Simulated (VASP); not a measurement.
# GdS (Fm-3m) in VASP: single point with HSE06

Aim: the single point of GdS with HSE06.

Everything below comes from runs of VASP 6.6.1. Logs are shortened: lines on timing, memory, paths and dates and some standing lists are left out, and cuts for length are marked.

### Step 1. The crystal as given

It takes space group Fm-3m (No. 225, cubic). Conventional cell: a = 5.549 Å, b = 5.549 Å, c = 5.549 Å, α = 90.00°, β = 90.00°, γ = 90.00°. Gd (site symmetry m-3m) is surrounded by 6 S at 2.77 Å. S (site symmetry m-3m) is surrounded by 6 Gd at 2.77 Å.

The cell was built by a generator and needn't be a form met in nature.

### Step 2. Single point, HSE06, collinear spin, typed start

Contents of POSCAR:

```
GdS
1.0
    0.0000000000      2.7745910000      2.7745910000
    2.7745910000      0.0000000000      2.7745910000
    2.7745910000      2.7745910000      0.0000000000
Gd S
1 1
Direct
    0.0000000000      0.0000000000      0.0000000000
    0.5000000000      0.5000000000      0.5000000000
```

Contents of INCAR.step1:

```
SYSTEM = GdS
  PREC = Accurate
  ENCUT = 520
  EDIFF = 1E-5
  ISMEAR = -1
  SIGMA = 0.0639
  LREAL = .False.
  LASPH = .True.
  NELM = 150
  ALGO = Normal
  ISIF = 2
  LWAVE = .True.
  ISPIN = 2
  MAGMOM = 7.16 0
  LORBIT = 11
  LMAXMIX = 6
  GGA = PE
  NBANDS = 23
```

Contents of INCAR.step2:

```
SYSTEM = GdS
  PREC = Accurate
  ENCUT = 520
  EDIFF = 1E-6
  ISMEAR = -1
  SIGMA = 0.0639
  LREAL = .False.
  LASPH = .True.
  NELM = 150
  ALGO = Normal
  ISIF = 2
  LWAVE = .False.
  LCHARG = .True.
  ISPIN = 2
  MAGMOM = 7.16 0
  LORBIT = 11
  LMAXMIX = 6
  GGA = PE
  LHFCALC = .True.
  HFSCREEN = 0.2079
  PRECFOCK = Normal
  LELF = .True.
  LVHAR = .True.
  ISTART = 1
  NBANDS = 23
```

Contents of KPOINTS:

```
Automatic mesh
0
Gamma
  3 3 3
  0 0 0
```

Potentials or basis: VASP PAW PBE potentials, release 64 (Gd, S).

Run with:

```sh
> cat potpaw_PBE.64/Gd/POTCAR potpaw_PBE.64/S/POTCAR > POTCAR
> cp INCAR.step1 INCAR
> mpirun -np 1 vasp_std > vasp.out
> cp INCAR.step2 INCAR
> mpirun -np 1 vasp_std > vasp.out
```

OUTCAR:

```text
SYSTEM = GdS
   PREC = Accurate
   ENCUT = 520
   EDIFF = 1E-6
   ISMEAR = -1
   LREAL = .False.
   LASPH = .True.
   NELM = 150
   ISIF = 2
   ISPIN = 2
   LORBIT = 11
   GGA = PE
   LHFCALC = .True.
   HFSCREEN = 0.2079
   PRECFOCK = Normal
   ISTART = 1

 ion  position               nearest neighbor table
   1  0.000  0.000  0.000-   2 2.77   2 2.77   2 2.77   2 2.77   2 2.77   2 2.77
   2  0.500  0.500  0.500-   1 2.77   1 2.77   1 2.77   1 2.77   1 2.77   1 2.77

  LATTYP: Found a face centered cubic cell.
 ALAT       =     5.5491820000

  Lattice vectors:

 A1 = (   0.0000000000,   2.7745910000,   2.7745910000)
 A2 = (   2.7745910000,   0.0000000000,   2.7745910000)
 A3 = (   2.7745910000,   2.7745910000,   0.0000000000)

Analysis of symmetry for initial positions (statically):
=====================================================================
 Subroutine PRICEL returns:
 Original cell was already a primitive cell.

 Routine SETGRP: Setting up the symmetry group for a
 face centered cubic supercell.

 Subroutine GETGRP returns: Found 48 space group operations
 (whereof 48 operations were pure point group operations)
 out of a pool of 48 trial point group operations.

The static configuration has the point symmetry O_h .

Analysis of symmetry for dynamics (positions and initial velocities):
=====================================================================
 Subroutine PRICEL returns:
 Original cell was already a primitive cell.

 Routine SETGRP: Setting up the symmetry group for a
 face centered cubic supercell.

 Subroutine GETGRP returns: Found 48 space group operations
 (whereof 48 operations were pure point group operations)
 out of a pool of 48 trial point group operations.

The dynamic configuration has the point symmetry O_h .

Analysis of structural, dynamic, and magnetic symmetry:
=====================================================================
 Subroutine PRICEL returns:
 Original cell was already a primitive cell.

 Routine SETGRP: Setting up the symmetry group for a
 face centered cubic supercell.

 Subroutine GETGRP returns: Found 48 space group operations
 (whereof 48 operations were pure point group operations)
 out of a pool of 48 trial point group operations.

The overall configuration has the point symmetry O_h .

 Subroutine INISYM returns: Found 48 space group operations
 (whereof 48 operations are pure point group operations),
 and found     1 'primitive' translations

----------------------------------------------------------------------------------------

                                     Primitive cell

  volume of cell :      42.7196

  direct lattice vectors                    reciprocal lattice vectors
     0.000000000  2.774591000  2.774591000    -0.180206740  0.180206740  0.180206740
     2.774591000  0.000000000  2.774591000     0.180206740 -0.180206740  0.180206740
     2.774591000  2.774591000  0.000000000     0.180206740  0.180206740 -0.180206740

  length of vectors
     3.923864222  3.923864222  3.923864222     0.312127230  0.312127230  0.312127230

  position of ions in fractional coordinates (direct lattice)
     0.000000000  0.000000000  0.000000000
     0.500000000  0.500000000  0.500000000

  ion indices of the primitive-cell ions
   primitive index   ion index
                 1           1
                 2           2

----------------------------------------------------------------------------------------

 KPOINTS: Automatic mesh

Automatic generation of k-mesh.
 Grid dimensions read from file:
 generate k-points for:    3    3    3

 Generating k-lattice:

  Cartesian coordinates                     Fractional coordinates (reciprocal lattice)
    -0.060068913  0.060068913  0.060068913     0.333333333  0.000000000  0.000000000
     0.060068913 -0.060068913  0.060068913     0.000000000  0.333333333  0.000000000
     0.060068913  0.060068913 -0.060068913     0.000000000  0.000000000  0.333333333

  Length of vectors
     0.104042410  0.104042410  0.104042410

  Shift w.r.t. Gamma in fractional coordinates (k-lattice)
     0.000000000  0.000000000  0.000000000

 Subroutine IBZKPT returns following result:
 ===========================================

 Found      4 irreducible k-points:

 Following reciprocal coordinates:
            Coordinates               Weight
  0.000000  0.000000  0.000000      1.000000
  0.333333  0.000000  0.000000      8.000000
  0.333333  0.333333  0.000000      6.000000
 -0.333333  0.333333  0.000000     12.000000
   k-points           NKPTS =      4   k-points in BZ     NKDIM =     27   number of bands    NBANDS=     23
   number of dos      NEDOS =    301   number of ions     NIONS =      2
   total plane-waves  NPLWV =  27000
   dimension x,y,z NGX =    30 NGY =   30 NGZ =   30
   dimension x,y,z NGXF=    60 NGYF=   60 NGZF=   60
   ions per type =               1   1
   NGX,Y,Z   is equivalent  to a cutoff of  12.71, 12.71, 12.71 a.u.
   NGXF,Y,Z  is equivalent  to a cutoff of  25.42, 25.42, 25.42 a.u.
 SYSTEM =  GdS
   PREC   = accura    normal or accurate (medium, high low for compatibility)
   ISTART =      1    job   : 0-new  1-cont  2-samecut
   ICHARG =      0    charge: 1-file 2-atom 10-const
   ISPIN  =      2    spin polarized calculation?
   LNONCOLLINEAR =      F non collinear calculations
   LSORBIT =      F    spin-orbit coupling
   LASPH  =      T    aspherical Exc in radial PAW
   ENCUT  =  520.0 eV  38.22 Ry    6.18 a.u.   7.30  7.30  7.30*2*pi/ulx,y,z
   NELM   =    150;   NELMIN=  2; NELMDL=  0     # of ELM steps
   EDIFF  = 0.1E-05   stopping-criterion for ELM
   LREAL  =      F    real-space projection
   EDIFFG = 0.1E-04   stopping-criterion for IOM
   NSW    =      0    number of steps for IOM
   IBRION =     -1    ionic relax: 0-MD 1-quasi-New 2-CG
   NFREE  =      0    steps in history (QN), initial steepest desc. (CG)
   ISIF   =      2    stress and relaxation
   ISYM   =      3    0-nonsym 1-usesym 2-fastsym
   POTIM  = 0.5000    time-step for ionic-motion
   TEBEG  =    0.0;   TEEND  =   0.0 temperature during run
   PSTRESS=    0.0 pullay stress
   NELECT =      24.0000    total number of electrons
   NUPDOWN=      -1.0000    fix difference up-down
   EMIN   =  10.00;   EMAX   =-10.00  energy-range for DOS
   EFERMI =   0.00;   METHOD = LEGACY
   ISMEAR =    -1;   SIGMA  =   0.06  broadening in eV -4-tet -1-fermi 0-gaus
   EFERMI_NEDOS =   21; number of points for ismear=-14 and -15
   IALGO  =     38    algorithm
   IMIX   =      1    mixing-type and parameters
     AMIX     =   0.40;   BMIX     =  1.00
     AMIX_MAG =   1.60;   BMIX_MAG =  1.00
  volume/ion in A,a.u.               =      21.36       144.14
  Fermi-wavevector in a.u.,A,eV,Ry     =   1.350837  2.552712 24.827374  1.824761
  Thomas-Fermi vector in A             =   2.478308
   LORBIT       =     11    0 simple, 1 ext, 2 COOP (PROOUT), +10 PAW based schemes
   GGA     = PE    functional components
   LHFCALC =     T    Hartree Fock is set to
   PRECFOCK=normal    Normal, Fast or Accurate (Low or Medium for compatibility)
   ENCUT4O =  -1.0   cutoff for four orbital integrals eV
   NKREDX  =     1    reduce k-point grid by
   NKREDY  =     1    reduce k-point grid by
   NKREDZ  =     1    reduce k-point grid by
   AEXX    =    0.2500 exact exchange contribution
   HFSCREEN=    0.2079 screening length (either q_TF or 0.3 A-1)
   HFSCREENC=   0.2079 screening length for correlation (either q_TF or 0.3 A-1)
   ENCUTFOCK=  -1.0 apply spherical cutoff to Coloumb kernel
   IVDW    =     0    specifies the selected vdW correction
   LEPSILON=     F    determine dielectric tensor
   LRPA    =     F    only Hartree local field effects (RPA)
 spin polarized calculation
  energy-cutoff  :      520.00
  volume of cell :       42.72
 maximum number of plane-waves:      1150
 NGX is ok and might be reduce to    30
  NGX = 24; NGY = 24; NGZ = 24

 number of electron      24.0000003 magnetization       7.5533585

 Free energy of the ion-electron system (eV)
  ---------------------------------------------------
  ext. energy  EPLUGINS =         0.00000000
  ---------------------------------------------------
  free energy    TOTEN  =       -33.08695540 eV

  energy without entropy =      -33.08441776  energy(sigma->0) =      -33.08568658

 E-fermi :   6.9365     XC(G=0):  -8.9288

 val. band max:        6.6238953017   @ k =  -0.3333   0.3333   0.0000
 cond. band min:       7.2195591220   @ k =   0.0000   0.0000   0.0000
 fundamental gap:      0.5956638203
 Fermi energy:         6.9365361254

 spin component 1

 k-point     1 :       0.0000    0.0000    0.0000
  band No.  band energies     occupation
      1     -42.7988      1.00000
      2     -18.8283      1.00000
      3     -18.8283      1.00000
      4     -18.8283      1.00000
      5     -10.4203      1.00000
      6      -2.4677      1.00000
[... 15 lines left out ...]
     22      13.5846      0.00000
     23      20.5136      0.00000

 k-point     2 :       0.3333    0.0000    0.0000
  band No.  band energies     occupation
      1     -42.7766      1.00000
      2     -19.2760      1.00000
      3     -18.8585      1.00000
      4     -18.8585      1.00000
      5      -9.3156      1.00000
      6      -2.4338      1.00000
[... 15 lines left out ...]
     22      15.2507      0.00000
     23      15.6426      0.00000

 k-point     3 :       0.3333    0.3333    0.0000
  band No.  band energies     occupation
      1     -42.7692      1.00000
      2     -19.1820      1.00000
      3     -18.9556      1.00000
      4     -18.9556      1.00000
      5      -9.6733      1.00000
      6      -2.4130      1.00000
[... 15 lines left out ...]
     22      14.7599      0.00000
     23      16.0625      0.00000

 k-point     4 :      -0.3333    0.3333    0.0000
  band No.  band energies     occupation
      1     -42.7618      1.00000
      2     -19.1987      1.00000
      3     -19.1343      1.00000
      4     -18.9215      1.00000
      5      -9.3001      1.00000
      6      -2.3952      1.00000
[... 15 lines left out ...]
     22      14.6382      0.00000
     23      15.3627      0.00000
 Fermi energy:         6.9365361254

 spin component 2

 k-point     1 :       0.0000    0.0000    0.0000
  band No.  band energies     occupation
      1     -39.3154      1.00000
      2     -16.1923      1.00000
      3     -16.1923      1.00000
      4     -16.1923      1.00000
      5     -10.2856      1.00000
      6       2.3143      1.00000
[... 15 lines left out ...]
     22      15.1095      0.00000
     23      21.4914      0.00000

 k-point     2 :       0.3333    0.0000    0.0000
  band No.  band energies     occupation
      1     -39.2872      1.00000
      2     -16.8288      1.00000
      3     -16.2237      1.00000
      4     -16.2237      1.00000
      5      -9.0400      1.00000
      6      -0.5398      1.00000
[... 15 lines left out ...]
     22      16.4236      0.00000
     23      16.7603      0.00000

 k-point     3 :       0.3333    0.3333    0.0000
  band No.  band energies     occupation
      1     -39.2780      1.00000
      2     -16.6609      1.00000
      3     -16.3472      1.00000
      4     -16.3472      1.00000
      5      -9.5378      1.00000
      6       0.0324      1.00000
[... 15 lines left out ...]
     22      15.6265      0.00000
     23      16.8168      0.00000

 k-point     4 :      -0.3333    0.3333    0.0000
  band No.  band energies     occupation
      1     -39.2685      1.00000
      2     -16.7086      1.00000
      3     -16.5732      1.00000
      4     -16.3025      1.00000
      5      -9.1298      1.00000
      6      -0.1489      1.00000
[... 15 lines left out ...]
     22      15.8751      0.00000
     23      16.5109      0.00000

------------------------ aborting loop because EDIFF is reached ----------------------------------------

  FORCE on cell =-STRESS in cart. coord.  units (eV):
  Direction    XX          YY          ZZ          XY          YZ          ZX
  --------------------------------------------------------------------------------------
  -------------------------------------------------------------------------------------
  Total        0.7340400      0.7340400      0.7340400      0.0000000      0.0000000      0.0000000
  in kB       27.5298200     27.5298200     27.5298200      0.0000000      0.0000000      0.0000000
  external PRESSURE =      27.5298200 kB  Pullay stress =       0.0000000 kB

 VOLUME and BASIS-vectors are now :
 -----------------------------------------------------------------------------
  energy-cutoff  :      520.00
  volume of cell :       42.72
      direct lattice vectors                 reciprocal lattice vectors
     0.000000000  2.774591000  2.774591000    -0.180206740  0.180206740  0.180206740
     2.774591000  0.000000000  2.774591000     0.180206740 -0.180206740  0.180206740
     2.774591000  2.774591000  0.000000000     0.180206740  0.180206740 -0.180206740

 POSITION                                       TOTAL-FORCE (eV/Angst)
 -----------------------------------------------------------------------------------
      0.00000      0.00000      0.00000         0.000000      0.000000      0.000000
      2.77459      2.77459      2.77459        -0.000000     -0.000000      0.000000
 -----------------------------------------------------------------------------------
    total drift:                                0.000003      0.000003     -0.000001

  FREE ENERGIE OF THE ION-ELECTRON SYSTEM (eV)
  ---------------------------------------------------
  free  energy   TOTEN  =       -33.0869554023 eV

  energy  without entropy=      -33.0844177619  energy(sigma->0) =      -33.08568658

 total charge

# of ion       s       p       d       f       tot
--------------------------------------------------
    1        2.019   5.640   0.591   6.960  15.210
    2        1.306   2.496   0.000   0.000   3.803
--------------------------------------------------
tot          3.325   8.136   0.591   6.960  19.013

 magnetization (x)

# of ion       s       p       d       f       tot
--------------------------------------------------
    1       -0.005  -0.073   0.207   6.907   7.036
    2       -0.006  -0.027   0.000   0.000  -0.033
--------------------------------------------------
tot         -0.011  -0.100   0.207   6.907   7.003
```

It took 11 min on 1 thread of AMD EPYC 7R13 (Zen 3), shared host; peak memory 0.27 GiB.

What came out:

| Property | Result |
| --- | --- |
| Free energy | -33.0870 eV |
| Pressure | 2.8 GPa |
| Band gap on the k mesh | none (metal or under the smearing width) |
| Net moment | 7.55 μB per cell |
| Site moments | Gd +7.04; S -0.03 μB |
| Valence electrons inside the program's atomic spheres | Gd 15.21; S 3.80 |

Caveat: the k mesh is coarse (spacing up to 0.65 Å⁻¹), so the values aren't converged, least of all with exact exchange; the PAW data sets were made with another functional, which shifts forces and pressure a little; spin-orbit coupling is left out, which moves the levels of the heavy elements; a cell with one magnetic atom can't hold antiferromagnetic order, which such compounds often take. The state reached can hang on the start; a lower one may exist.
